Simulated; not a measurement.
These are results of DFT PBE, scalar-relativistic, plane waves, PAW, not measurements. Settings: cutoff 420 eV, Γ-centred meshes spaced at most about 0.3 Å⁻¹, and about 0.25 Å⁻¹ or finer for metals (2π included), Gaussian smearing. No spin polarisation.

Formation energies are uncorrected and count from the elements' standard states at the same level.

All energies are static (0 K, no zero-point motion). No dispersion correction is applied, so the spacing and binding between layers, chains or molecules are poorly described. Spin–orbit coupling is left out. Kohn–Sham gaps at this level usually fall short of measured ones. The missing spin–orbit coupling can work the other way here.

Other known phases may be missing.

A binary system X–Z gave these lowest structures (from databases or invented), with X the less electronegative element:

| x(Z) | space group | V (Å³/atom) | ΔE_f (eV/atom) | gap on mesh (eV) |
| --- | --- | --- | --- | --- |
| 0.125 | P-3 (No. 147) | 11.6 | 0.06 | 0.00 |
| 0.200 | Im-3m (No. 229) | 17.2 | 1.35 | 0.00 |
| 0.333 | R3m (No. 160) | 16.8 | 0.55 | 0.00 |
| 0.400 | Cm (No. 8) | 24.0 | 0.00 | 0.73 |
| 0.500 | F-43m (No. 216) | 22.7 | -0.36 | 2.03 |
| 0.571 | Pmm2 (No. 25) | 26.6 | -0.21 | 0.00 |
| 0.667 | Ibam (No. 72) | 26.1 | -0.13 | 0.23 |
| 0.750 | P-6m2 (No. 187) | 25.4 | 0.19 | 0.00 |
| 0.800 | R3m (No. 160) | 30.6 | -0.01 | 0.36 |

Question: X is an s-block element of period 2 and Z is a p-block element of period 5. Which are they?

Answer: X = Be, Z = Te. The deepest point is BeTe (F-43m, 22.7 Å³/atom, -0.36 eV/atom). Other pairs may give like rows; this one was computed.

Some types were kept out of the candidates beforehand, so the set may lack a known form.
